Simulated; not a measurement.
Level of theory: DFT PBE, scalar-relativistic, plane waves, PAW. Plane waves to 420 eV, an 18×18×8 mesh through Γ for the 3-atom cell and 0.10 eV Gaussian smearing; no spin polarisation.

Formation energies are uncorrected and refer to the elements' standard structures at the same level.

Task: Find a candidate trigonal metal with formula Pt₂W, with a formation energy near −0.13 eV/atom and a density near 20.21 g/cm³, in a cell of 3 atoms. Its symmetry should be P-3m1 (No. 164).

Result: Pt₂W, space group P-3m1 (No. 164). Around Pt lie 3 W at 2.76 Å and 9 Pt at 2.82–2.91 Å; around W lie 6 Pt at 2.76 Å and 6 W at 2.82 Å.

```
CELL_PARAMETERS angstrom
2.81603 0.00000 0.00000
-1.40801 2.43875 0.00000
0.00000 0.00000 6.86805
ATOMIC_POSITIONS crystal
Pt 0.66667 0.33333 0.67582
Pt 0.33333 0.66667 0.32418
W 0.00000 0.00000 0.00000
```

| Item | Value |
| --- | --- |
| Volume per atom | 15.72 Å³ |
| Density | 20.21 g/cm³ |
| Formation energy | −0.13 eV/atom |
| Gap on the 18×18×8 mesh of the 3-atom cell | 0 eV (a metal) |

It was reached by relaxing an invented guess, and it needn't be the stable form of this composition. The answer needn't be unique; the calculation gave this one.

These runs have no spin–orbit coupling, which can matter for Pt and W. A structure relaxed within its symmetry needn't be a true minimum.

Wall-clock times with 3 atoms in the input, where recorded: PBE single point, 1.2 s; PBE cell relaxation (2 runs), 8.3 to 64 s each. They ran on one thread of Intel Xeon Platinum 8488C (Sapphire Rapids). The times give a sense of scale, and aren't a controlled comparison. The hosts were shared, so the times are rough. The program was a development build.
